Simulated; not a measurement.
**LaS: what a change of element does**

Method: PBE, scalar-relativistic; spin polarisation where moments were expected; PAW, 420 eV, Gaussian smearing of 0.05 eV.

LaS was relaxed to zero pressure in the rocksalt structure.

Symmetry: Fm-3m, No. 225, cubic system. Conventional cell: a = 5.882 Å, b = 5.882 Å, c = 5.882 Å, α = 90.00°, β = 90.00°, γ = 90.00°. Around La (site symmetry m-3m) lie 6 S at 2.94 Å. S (site symmetry m-3m) is surrounded by 6 La at 2.94 Å. Neighbours are those within 15 % of a site's shortest distance, so a longer bond may be listed from one end only.

Results for LaS: a (Å) 5.882, V (Å³/atom) 25.44, shortest unlike bond (Å) 2.94, gap (eV) metal, B0 (GPa) 80, E_f (eV/atom) -2.17.

Question: All S is replaced by Se and the cell relaxed again in the same space group. What comes out?

Answer: LaSe: a (Å) 6.106, V (Å³/atom) 28.46, shortest unlike bond (Å) 3.05, gap (eV) metal, B0 (GPa) 69, E_f (eV/atom) -1.99.

The volume changes by +11.9 %, or +3.8 % in mean length, and the shortest unlike bond by 0.11 Å. The bulk modulus goes from 80.2 to 68.7 GPa, as V^−1.4: with like bonding the larger cell is the softer. The formation energy moves by 0.18 eV/atom, so LaS is the more strongly bound against its own elements.

Spin–orbit coupling is left out, which matters for the heaviest elements here. E_f is the formation energy from the elements run alike, at 0 K, without zero-point energy or dispersion between the molecules, chains or layers of the solid elements; it is good to about 0.01 eV/atom as a calculation.

All runs used the PAW datasets of the set soft_2.

Time and hardware: 16 of the runs behind this (PBE single point; inputs of 2 atoms) took 1.9 to 15 s of wall time each (median 2.7 s), on 2 threads of Arm Neoverse N1. Launch command: `dft run input.yaml --threads 2 --pin off --max-ram 3072MiB --backend cpu --events-out ev --progress --plain --runs-dir out`. The hosts were shared, so the times are rough. The program was a development build.
